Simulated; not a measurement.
# Thickness series of a CoSi2/ZnS/NiSi2 junction, part 2 of 5

Wanted: T(E), the conductance and its decay constant for CoSi2/ZnS/NiSi2. The lower electrode is CoSi2 fluorite(111) turned by 180 degrees (type B), the upper one NiSi2 fluorite(111) turned by 180 degrees (type B); the barrier is ZnS wurtzite(0001) (whole bilayers). In the first transport cell, after relaxation, the nearest pair of electrode and barrier is Si–S at 2.33 Å, along the normal, at the lower face and Si–Zn at 2.47 Å, along the normal, at the upper one. All share a net of side 3.82 Å, which strains the lower electrode by +0.8 %, the upper one by -0.5 % and the barrier by -0.8 %, against typed lattice constants near PBE's. The first steps treat the bulk electrodes alone.

PBE DFT, plane waves, PAW files (the session's first sound run).

So far: The structure; The strained electrode.

**3. The strained electrode**

System of this step: Si2Ni (NiSi2). The structure is trigonal, space group R-3m (No. 166). The conventional cell has a = 3.820 Å, b = 3.820 Å, c = 9.439 Å, α = 90.00°, β = 90.00°, γ = 120.00°. Nearest to Si lie 4 Ni at 2.34 to 2.36 Å. Ni has 8 Si at 2.34 to 2.36 Å nearest. Farther neighbours are not listed.

The electrode is held to the junction's net and relaxed along the normal; its spacing is used for the ideal lead layers.

input.yaml reads:

```yaml
crystal:
  lattice:
    - [3.82, 0.0, 0.0]
    - [-1.91, 3.3082170425, 0.0]
    - [0.0, 0.0, 9.4386254325]
  atoms:
    - { symbol: Si, position: [0.0, 0.0, 0.0] }
    - { symbol: Ni, position: [0.6666666667, 0.3333333333, 0.0833333333] }
    - { symbol: Si, position: [0.3333333333, 0.6666666667, 0.1666666667] }
    - { symbol: Si, position: [0.6666666667, 0.3333333333, 0.3333333333] }
    - { symbol: Ni, position: [0.3333333333, 0.6666666667, 0.4166666667] }
    - { symbol: Si, position: [0.0, 0.0, 0.5] }
    - { symbol: Si, position: [0.3333333333, 0.6666666667, 0.6666666667] }
    - { symbol: Ni, position: [0.0, 0.0, 0.75] }
    - { symbol: Si, position: [0.6666666667, 0.3333333333, 0.8333333333] }
kpoints:
  mp_grid: { grid: [12, 12, 3] }
scf:
  occupations: { method: fermi_dirac, width: 0.1 }
  max_iter: 150
hamiltonian:
  xc: pbe
relax:
  f_tol: 0.01
  max_steps: 40
  cell: { fix: [a, b, angles] }
```

Run with:

```
$ dft run input.yaml --threads 8 --pin off --max-ram 24576MiB --backend cpu --events-out ev --progress --plain --runs-dir out
```

Numbers of over 12 decimals in the logs are rounded to 6 here.

What it wrote:

```text
[...]
Crystal: 9 atoms, lattice volume = 119.280 Å³
Basis set: ecut = 420 eV, 2287 PW (Γ), exchange–correlation on 54×54×128 points (8 copies of the dense FFT grid, shifted against one another)
Bands: 48, of which v1, the nominal top of the filled ones, is band 39 counted from 1 (38 counted from 0)
Symmetry: 36 space group operations
[...]
k-points: 50 of 432
[...]
SCF iter   1: F=—  HF=-21337.245495 eV  |F-HF|=—  |Δ(HF+E_count)|=         —  Δρ=1.05e-2  dr2=9.38e-2  ethr=1.77e-3  ⟨swp⟩=7.7  Hψ=10244  notcnv=0
[...]
SCF iter   8: F=-21337.234914 eV  HF=-21337.234914 eV  |F-HF|=2.84e-10  |Δ(HF+E_count)|=   1.46e-7  Δρ=2.60e-6  dr2=1.36e-8  ethr=1.28e-10  ⟨swp⟩=4.1  Hψ=8519  notcnv=0
SCF 1 converged in 8 iterations: F = -21337.234914 eV  dr2 = 1.36e-8
[...]
relax step   1: F+E_penalty+E_count = -21337.23491371 eV  Δ(F+E_penalty+E_count) = +0.000e0 eV  max|allowed force component| = 1.022e-1 eV/Å  Δτ_max = 0.0000 Å  P = +2.224 GPa  Ω = 119.280 Å³  fix = [a, b, alpha, beta, gamma]  reactions: a +2.489, b +2.489 GPa  (8 SCF iters, dr2 threshold 1.00e-7 eV, accepted)
Crystal: 9 atoms, lattice volume = 119.848 Å³
Basis set: ecut = 420 eV, 2323 PW (Γ), exchange–correlation on 54×54×128 points (8 copies of the dense FFT grid, shifted against one another)
[...]
SCF iter   6: F=-21337.242531 eV  HF=-21337.242531 eV  |F-HF|=1.38e-8  |Δ(HF+E_count)|=   1.90e-7  Δρ=7.74e-6  dr2=7.29e-8  ethr=8.00e-10  ⟨swp⟩=2.9  Hψ=9122  notcnv=0
SCF 2 converged in 6 iterations: F = -21337.242531 eV  dr2 = 7.29e-8
relax step   2: F+E_penalty+E_count = -21337.24253114 eV  Δ(F+E_penalty+E_count) = -7.617e-3 eV  max|allowed force component| = 6.340e-2 eV/Å  Δτ_max = 0.0071 Å  P = +1.513 GPa  Ω = 119.848 Å³  energy of the carried Pulay correction = -1.604e-4 eV  fix = [a, b, alpha, beta, gamma]  reactions: a +1.925, b +1.925 GPa  (6 SCF iters, dr2 threshold 9.00e-7 eV, accepted)
Crystal: 9 atoms, lattice volume = 120.368 Å³
[...]
SCF iter   6: F=-21337.245207 eV  HF=-21337.245207 eV  |F-HF|=1.38e-8  |Δ(HF+E_count)|=   1.99e-7  Δρ=7.99e-6  dr2=8.10e-8  ethr=8.68e-10  ⟨swp⟩=2.9  Hψ=9146  notcnv=0
SCF 3 converged in 6 iterations: F = -21337.245207 eV  dr2 = 8.10e-8
relax step   3: F+E_penalty+E_count = -21337.24520713 eV  Δ(F+E_penalty+E_count) = -2.676e-3 eV  max|allowed force component| = 6.899e-3 eV/Å  Δτ_max = 0.0087 Å  P = +0.884 GPa  Ω = 120.368 Å³  energy of the carried Pulay correction = -3.061e-4 eV  fix = [a, b, alpha, beta, gamma]  reactions: a +1.365, b +1.365 GPa  (6 SCF iters, dr2 threshold 9.00e-7 eV, accepted)
[...]
relax step   4: F+E_penalty+E_count = -21337.24522637 eV  Δ(F+E_penalty+E_count) = -1.924e-5 eV  max|allowed force component| = 1.263e-3 eV/Å  Δτ_max = 0.0005 Å  P = +0.899 GPa  Ω = 120.356 Å³  energy of the carried Pulay correction = -3.027e-4 eV  fix = [a, b, alpha, beta, gamma]  reactions: a +1.358, b +1.358 GPa  (6 SCF iters, dr2 threshold 1.59e-8 eV, accepted)
[...]
SCF iter   6: F=-21337.245527 eV  HF=-21337.245527 eV  |F-HF|=3.64e-12  |Δ(HF+E_count)|=  3.64e-12  Δρ=7.40e-8  dr2=5.93e-12  ethr=1.00e-12  ⟨swp⟩=3.1  Hψ=8874  notcnv=0
SCF 5 converged in 6 iterations: F = -21337.245527 eV  dr2 = 5.93e-12
relax step   5: F+E_penalty+E_count = -21337.24552743 eV  Δ(F+E_penalty+E_count) = -3.011e-4 eV  max|allowed force component| = 1.318e-3 eV/Å  Δτ_max = 0.0000 Å  P = +0.900 GPa  Ω = 120.356 Å³  fix = [a, b, alpha, beta, gamma]  reactions: a +1.359, b +1.359 GPa  stress off target by 1.76e-2 GPa on what of the cell is left free  SCF on the basis re-selected at this cell (its energy is not comparable with the rows above)  (6 SCF iters)
basis re-selected at this cell: Δ(F+E_penalty+E_count) = -3.011e-4 eV, ΔP = +0.001 GPa vs the last step (what re-selecting the basis moved, of the pressure what is left beyond the Pulay correction that the steps carried, after the strain that the cell walked since its last selection, with what the two solves' SCF thresholds leave and, on support functions, any second-order correction that the steps lacked; it is no m [...]
SCF converged after 6 iterations
Free energy (F): -21337.245527 eV
[...]
Internal energy: -21337.158418 eV  (E = F + TS)
E sigma→0 (E₀):  -21337.201973 eV
Entropy (-TS):   -0.087109 eV (-9.679 meV/atom)
Fermi energy:    12.977919 eV
[...]
--- Forces (eV/Å), atoms counted from 1 ---
  atom   1  Si    -0.00000000     0.00000000    -0.00131830
  atom   2  Ni     0.00000000    -0.00000000     0.00000000
  atom   3  Si     0.00000000    -0.00000000     0.00131830
  atom   4  Si    -0.00000000     0.00000000    -0.00131830
  atom   5  Ni     0.00000000     0.00000000     0.00000000
  atom   6  Si     0.00000000    -0.00000000     0.00131830
  atom   7  Si    -0.00000000     0.00000000    -0.00131830
  atom   8  Ni     0.00000000     0.00000000     0.00000000
  atom   9  Si     0.00000000    -0.00000000     0.00131830
  max |Σ_I F_I| component: 3.39e-17 eV/Å
--- Stress (GPa, compression-positive) ---
        1.358940       0.000000      -0.000000
        0.000000       1.358940       0.000000
       -0.000000       0.000000      -0.017581
  P = ⅓ Tr σ = 0.9001 GPa (9.001 kbar)
--- Relaxed structure (4 steps of the walk, 4 accepted, 1 SCFs on fresh bases) ---
[...]
cell:  # Å, volume = 120.3556 Å³
    - [3.820000, 0, 0]
    - [-1.910000, 3.308217, 0]
    - [0, 0, 9.523770]
  atoms:
    - { symbol: Si, position: [-5.482604993682103e-19, 0, -0.00173086] }
    - { symbol: Ni, position: [0.666667, 0.333333, 0.083333] }
    - { symbol: Si, position: [0.333333, 0.666667, 0.168398] }
    - { symbol: Si, position: [0.666667, 0.333333, 0.331602] }
    - { symbol: Ni, position: [0.333333, 0.666667, 0.416667] }
    - { symbol: Si, position: [5.482604993682104e-19, 0, 0.501731] }
    - { symbol: Si, position: [0.333333, 0.666667, 0.664936] }
    - { symbol: Ni, position: [0, 0, 0.750000] }
    - { symbol: Si, position: [0.666667, 0.333333, 0.835064] }
```

The job ended after 12 s (8 threads of Arm Neoverse V1, shared host; peak memory 0.74 GiB).

This run has no spin polarisation, although Ni can carry a moment.

Step by step:

```
step  energy less that of the first step (eV)  largest force component (eV/Å)  pressure (GPa)  volume (Å³)
   1                                   0.0000                          0.1022            2.22       119.28
   2                                  -0.0076                          0.0634            1.51       119.85
   3                                  -0.0103                          0.0069            0.88       120.37
   4                                  -0.0103                          0.0013            0.90       120.36
  5*                                  -0.0106                          0.0013            0.90       120.36
```

Relaxation steps marked * repeat the geometry before them on a plane-wave basis chosen anew for their cell, so energy and pressure can jump there.

The run keeps the 36 symmetry operations that it works with, so distortions that break them were not tested.

```
conventional cell, symmetrised  before  after  change
                         a (Å)   3.820  3.820  +0.0 %
                         b (Å)   3.820  3.820  +0.0 %
                         c (Å)   9.439  9.524  +0.9 %
              volume (Å³/atom)   13.25  13.37  +0.9 %
```

The atoms that moved most (Å, as changes of fractional coordinates times the final cell):

```
atom     dx     dy      dz  length
 Si7  0.000  0.000  -0.016   0.016
 Si1  0.000  0.000  -0.016   0.016
 Si4  0.000  0.000  -0.016   0.016
 Si3  0.000  0.000   0.016   0.016
 Si6  0.000  0.000   0.016   0.016
 Si9  0.000  0.000   0.016   0.016
```

Final coordinates:

```cif
data_structure
_symmetry_space_group_name_H-M 'P 1'
_symmetry_Int_Tables_number 1
_cell_length_a 3.8200
_cell_length_b 3.8200
_cell_length_c 9.5238
_cell_angle_alpha 90.000
_cell_angle_beta 90.000
_cell_angle_gamma 120.000
_cell_volume 120.36
loop_
_atom_site_label
_atom_site_type_symbol
_atom_site_fract_x
_atom_site_fract_y
_atom_site_fract_z
_atom_site_occupancy
Si1 Si 0.00000 0.00000 0.99827 1
Ni2 Ni 0.66667 0.33333 0.08333 1
Si3 Si 0.33333 0.66667 0.16840 1
Si4 Si 0.66667 0.33333 0.33160 1
Ni5 Ni 0.33333 0.66667 0.41667 1
Si6 Si 0.00000 0.00000 0.50173 1
Si7 Si 0.33333 0.66667 0.66494 1
Ni8 Ni 0.00000 0.00000 0.75000 1
Si9 Si 0.66667 0.33333 0.83506 1
```

This step gave:

```
free energy  : -21337.2455 eV
Fermi energy : 12.98 eV
pressure     : 0.9001 GPa
```

The relaxation ends with a largest force component of 0.0013 eV/Å.

**4. Relaxation**

System of this step: CoSi2/ZnS/NiSi2. The cell holds 12 atoms: 6 Si, 1 Co, 2 S, 2 Zn and 1 Ni. Its edges and angles: a = 3.820 Å, b = 3.820 Å, c = 30.766 Å, α = 90.0°, β = 90.0°, γ = 120.0°. Vacuum lies along c.

The starting distances are typed guesses, too rough for a quantity that is exponential in distance. A short slab in vacuum serves: only the barrier and the layers next to it are taken over, and later cells can add or drop layers in the barrier's middle. The dipole correction removes the field that unlike faces would set up across the vacuum.

input.yaml reads:

```yaml
crystal:
  lattice:
    - [3.82, 0.0, 0.0]
    - [-1.91, 3.3082170425, 0.0]
    - [0.0, 0.0, 30.7662848002]
  atoms:
    - { symbol: Si, position: [0.66666667, 0.33333333, 0.2600248958] }
    - { symbol: Si, position: [0.0, 0.0, 0.3100391211] }
    - { symbol: Co, position: [0.66666667, 0.33333333, 0.3350462337] }
    - { symbol: Si, position: [0.33333333, 0.66666667, 0.3600533463] }
    - { symbol: S, position: [0.33333333, 0.66666667, 0.4318852238] }
    - { symbol: Zn, position: [0.66666667, 0.33333333, 0.4572494639] }
    - { symbol: S, position: [0.66666667, 0.33333333, 0.5349918911] }
    - { symbol: Zn, position: [0.33333333, 0.66666667, 0.5603561312] }
    - { symbol: Si, position: [0.33333333, 0.66666667, 0.6377135377] }
    - { symbol: Ni, position: [0.0, 0.0, 0.6632789293] }
    - { symbol: Si, position: [0.66666667, 0.33333333, 0.688844321] }
    - { symbol: Si, position: [0.0, 0.0, 0.7399751042] }
kpoints:
  mp_grid: { grid: [8, 8, 1] }
scf:
  occupations: { method: fermi_dirac, width: 0.1 }
  max_iter: 150
hamiltonian:
  xc: pbe
efield:
  axis: 3
  dipole_correction: true
relax:
  f_tol: 0.04
  max_steps: 60
output:
  forces: true
```

What it wrote:

```text
[...]
Crystal: 12 atoms, lattice volume = 388.806 Å³
Basis set: ecut = 420 eV, 7567 PW (Γ), exchange–correlation on 54×54×432 points (8 copies of the dense FFT grid, shifted against one another)
Bands: 60, of which v1, the nominal top of the filled ones, is band 48 counted from 1 (47 counted from 0)
Symmetry: 6 space group operations
[...]
k-points: 10 of 64 (time reversal used)
[...]
SCF iter   1: F=—  HF=-23224.031257 eV  |F-HF|=—  |Δ(HF+E_count)|=         —  Δρ=5.58e-3  dr2=3.61e0  ethr=1.77e-3  p=0.054 e·Å  D=2.50e-2 V/Å  ΔV_dip=-0.77 eV  dr2_dipole=2.99e0  V_vac-E_F(+/−)=4.53/5.30 eV  ⟨swp⟩=10.1  Hψ=3162  notcnv=0  defer=9
efield: sawtooth ramp at fractional position 0.9500 (placed from the atoms, in the widest stretch of the axis that holds none; the zero of the levels goes with the place), width 0.1000; the density the first Hamiltonian is built on has a dipole p = 0.054 e·Å; the dipole correction subtracts the counter field D = 2.50e-2 V/Å, which shifts the + side's vacuum level by -0.77 eV against the − side's; the planar-averaged density in the ramp window peaks in size at 3.8e-5 e/Å³
[...]
SCF iter   2: F=—  HF=-23224.000323 eV  |F-HF|=—  |Δ(HF+E_count)|=   3.09e-2  Δρ=8.08e-3  dr2=1.94e-1  ethr=1.77e-3  p=0.033 e·Å  D=1.53e-2 V/Å  ΔV_dip=-0.47 eV  dr2_dipole=1.31e-3  V_vac-E_F(+/−)=4.88/5.35 eV  ⟨swp⟩=2.0  Hψ=786  notcnv=0  defer=16
[...]
SCF iter   8: F=-23223.981989 eV  HF=-23223.981990 eV  |F-HF|=1.55e-6  |Δ(HF+E_count)|=   3.55e-6  Δρ=2.82e-5  dr2=5.88e-6  ethr=4.21e-8  p=0.026 e·Å  D=1.23e-2 V/Å  ΔV_dip=-0.38 eV  dr2_dipole=1.23e-6  V_vac-E_F(+/−)=4.96/5.34 eV  ⟨swp⟩=5.0  Hψ=2147  notcnv=0
SCF 1 converged in 8 iterations: F = -23223.981989 eV  dr2 = 5.88e-6
[...]
relax step   1: F+E_penalty+E_count = -23223.98198863 eV  Δ(F+E_penalty+E_count) = +0.000e0 eV  max|allowed force component| = 9.892e-1 eV/Å  Δτ_max = 0.0000 Å  (8 SCF iters, dr2 threshold 4.00e-5 eV, accepted)
[...]
SCF iter   1: F=—  HF=-23224.153864 eV  |F-HF|=—  |Δ(HF+E_count)|=         —  Δρ=7.99e-3  dr2=4.49e-1  ethr=4.67e-4  p=0.026 e·Å  D=1.23e-2 V/Å  ΔV_dip=-0.38 eV  dr2_dipole=1.93e-3  V_vac-E_F(+/−)=4.94/5.32 eV  ⟨swp⟩=1.1  Hψ=2284  notcnv=0  defer=16
efield: sawtooth ramp at fractional position 0.9500 (handed on by an earlier solve), width 0.1000; the density the first Hamiltonian is built on has a dipole p = 0.026 e·Å; the dipole correction subtracts the counter field D = 1.23e-2 V/Å, which shifts the + side's vacuum level by -0.38 eV against the − side's; the planar-averaged density in the ramp window peaks in size at 3.9e-6 e/Å³
[...]
SCF iter   2: F=—  HF=-23224.128248 eV  |F-HF|=—  |Δ(HF+E_count)|=   2.56e-2  Δρ=5.49e-3  dr2=1.10e-1  ethr=4.67e-4  p=0.028 e·Å  D=1.28e-2 V/Å  ΔV_dip=-0.39 eV  dr2_dipole=5.16e-3  V_vac-E_F(+/−)=4.89/5.29 eV  ⟨swp⟩=2.3  Hψ=1001  notcnv=0  defer=16
[...]
SCF iter   8: F=-23224.107910 eV  HF=-23224.107928 eV  |F-HF|=1.86e-5  |Δ(HF+E_count)|=   1.59e-5  Δρ=4.43e-5  dr2=2.38e-5  ethr=6.44e-8  p=0.029 e·Å  D=1.34e-2 V/Å  ΔV_dip=-0.41 eV  dr2_dipole=1.28e-5  V_vac-E_F(+/−)=4.96/5.38 eV  ⟨swp⟩=3.4  Hψ=2401  notcnv=0
SCF 2 converged in 8 iterations: F = -23224.107910 eV  dr2 = 2.38e-5
relax step   2: F+E_penalty+E_count = -23224.10790966 eV  Δ(F+E_penalty+E_count) = -1.259e-1 eV  max|allowed force component| = 5.954e-1 eV/Å  Δτ_max = 0.1025 Å  (8 SCF iters, dr2 threshold 6.12e-5 eV, accepted)
SCF iter   1: F=—  HF=-23224.194847 eV  |F-HF|=—  |Δ(HF+E_count)|=         —  Δρ=6.28e-3  dr2=3.16e-1  ethr=2.56e-3  p=0.029 e·Å  D=1.34e-2 V/Å  ΔV_dip=-0.41 eV  dr2_dipole=2.37e-3  V_vac-E_F(+/−)=4.94/5.35 eV  ⟨swp⟩=3.9  Hψ=1487  notcnv=0  defer=14
[...]
SCF iter  10: F=-23224.158706 eV  HF=-23224.158716 eV  |F-HF|=9.33e-6  |Δ(HF+E_count)|=   2.43e-6  Δρ=2.82e-5  dr2=5.91e-6  ethr=2.33e-8  p=0.033 e·Å  D=1.54e-2 V/Å  ΔV_dip=-0.47 eV  dr2_dipole=3.65e-6  V_vac-E_F(+/−)=4.95/5.42 eV  ⟨swp⟩=3.0  Hψ=1830  notcnv=0
SCF 3 converged in 10 iterations: F = -23224.158706 eV  dr2 = 5.91e-6
relax step   3: F+E_penalty+E_count = -23224.15870618 eV  Δ(F+E_penalty+E_count) = -5.080e-2 eV  max|allowed force component| = 1.368e-1 eV/Å  Δτ_max = 0.0941 Å  (10 SCF iters, dr2 threshold 2.22e-5 eV, accepted)
[...]
relax step   4: F+E_penalty+E_count = -23224.16321203 eV  Δ(F+E_penalty+E_count) = -4.506e-3 eV  max|allowed force component| = 8.051e-2 eV/Å  Δτ_max = 0.0667 Å  (10 SCF iters, accepted)
SCF iter   1: F=—  HF=-23224.165376 eV  |F-HF|=—  |Δ(HF+E_count)|=         —  Δρ=8.64e-4  dr2=1.82e-2  ethr=6.43e-5  p=0.034 e·Å  D=1.60e-2 V/Å  ΔV_dip=-0.49 eV  dr2_dipole=1.46e-2  V_vac-E_F(+/−)=4.92/5.41 eV  ⟨swp⟩=2.1  Hψ=1243  notcnv=0  defer=19
[...]
SCF iter   8: F=-23224.164719 eV  HF=-23224.164719 eV  |F-HF|=1.99e-7  |Δ(HF+E_count)|=   6.69e-9  Δρ=3.94e-6  dr2=8.62e-8  ethr=1.05e-10  p=0.035 e·Å  D=1.61e-2 V/Å  ΔV_dip=-0.50 eV  dr2_dipole=5.31e-8  V_vac-E_F(+/−)=4.91/5.41 eV  ⟨swp⟩=3.9  Hψ=2583  notcnv=0
SCF 5 converged in 8 iterations: F = -23224.164719 eV  dr2 = 8.62e-8
relax step   5: F+E_penalty+E_count = -23224.16471932 eV  Δ(F+E_penalty+E_count) = -1.507e-3 eV  max|allowed force component| = 1.700e-2 eV/Å  Δτ_max = 0.0214 Å  (8 SCF iters, accepted)
SCF converged after 8 iterations
Free energy (F): -23224.164719 eV
[...]
Internal energy: -23223.970304 eV  (E = F + TS)
E sigma→0 (E₀):  -23224.067511 eV
Entropy (-TS):   -0.194416 eV (-16.201 meV/atom)
Fermi energy:    2.162970 eV
Dipole field:    D = 0.016337 V/Å  (p = 0.035104 e·Å, saw-weighted, corrected)
Work function:   Φ+ = 4.9069 eV   Φ− = 5.4095 eV
Levels:          The Fermi level and band energies are counted from a zero that moves with the ramp; work functions are not
[...]
--- Forces (eV/Å), atoms counted from 1 ---
  atom   1  Si     0.00000000    -0.00000000    -0.00987717
  atom   2  Si     0.00000000    -0.00000000     0.00290784
  atom   3  Co     0.00000000    -0.00000000    -0.01579467
  atom   4  Si     0.00000000     0.00000000     0.01699291
  atom   5  S      0.00000000    -0.00000000     0.00960080
  atom   6  Zn    -0.00000000     0.00000000    -0.00912058
  atom   7  S      0.00000000     0.00000000     0.00938697
  atom   8  Zn     0.00000000    -0.00000000    -0.00562349
  atom   9  Si     0.00000000    -0.00000000    -0.00369102
  atom  10  Ni     0.00000000    -0.00000000     0.00313296
  atom  11  Si     0.00000000    -0.00000000     0.00201677
  atom  12  Si     0.00000000     0.00000000     0.00003245
  max |Σ_I F_I| component: 3.62e-5 eV/Å
--- Relaxed structure (5 steps of the walk, 5 accepted, 0 SCFs on fresh bases) ---
  F+E_penalty+E_count = -23224.16471932 eV   max|allowed force component| = 1.700e-2 eV/Å
  atoms:
    - { symbol: Si, position: [0.666667, 0.333333, 0.256931] }
    - { symbol: Si, position: [-2.1587669929011255e-17, -3.0839528433088386e-17, 0.308152] }
    - { symbol: Co, position: [0.666667, 0.333333, 0.328924] }
    - { symbol: Si, position: [0.333333, 0.666667, 0.356103] }
    - { symbol: S, position: [0.333333, 0.666667, 0.431866] }
    - { symbol: Zn, position: [0.666667, 0.333333, 0.458581] }
    - { symbol: S, position: [0.666667, 0.333333, 0.534460] }
    - { symbol: Zn, position: [0.333333, 0.666667, 0.561761] }
    - { symbol: Si, position: [0.333333, 0.666667, 0.642001] }
    - { symbol: Ni, position: [-2.1587669929011218e-17, -3.083952843308831e-17, 0.665583] }
    - { symbol: Si, position: [0.666667, 0.333333, 0.694878] }
[...]
```

The job ended after 17 s (8 threads; peak memory 1.3 GiB; 2.1 min of CPU time).

This run has no spin polarisation although its electron count is odd.

The steps of the relaxation:

```
step  energy less that of the first step (eV)  largest force component (eV/Å)
   1                                   0.0000                          0.9892
   2                                  -0.1259                          0.5954
   3                                  -0.1767                          0.1368
   4                                  -0.1812                          0.0805
   5                                  -0.1827                          0.0170
```

The run keeps the 6 symmetry operations that it works with, so distortions that break them were not tested.

The atoms that moved most (Å):

```
atom     dx     dy      dz  length
 Co3  0.000  0.000  -0.188   0.188
Si11  0.000  0.000   0.186   0.186
 Si9  0.000  0.000   0.132   0.132
 Si4  0.000  0.000  -0.122   0.122
 Si1  0.000  0.000  -0.095   0.095
Ni10  0.000  0.000   0.071   0.071
 Si2  0.000  0.000  -0.058   0.058
 Zn8  0.000  0.000   0.043   0.043
```

Numbers from this step:

| Item | Value |
| --- | --- |
| free energy | -23224.1647 eV |
| Fermi energy | 2.163 eV |
| work function, upper face | 4.907 eV |
| work function, lower face | 5.410 eV |
| dipole moment | 0.03510 e·Å |
| dipole field | 0.01634 V/Å |

The largest force component on a free atom ends at 0.017 eV/Å. The work functions of the outer faces are 5.41 and 4.91 eV.

(Part 2 of 5 ends here.)

[Logs are printed without paths, hosts, clocks, repeated set-up lines and the standing remarks that a program may print on its own settings, such as how far it seeks lower states.]

[Hosts, paths, dates, database ids (printed as entryN), source tags and the programs' standing remarks are cut or masked in the printed files.]
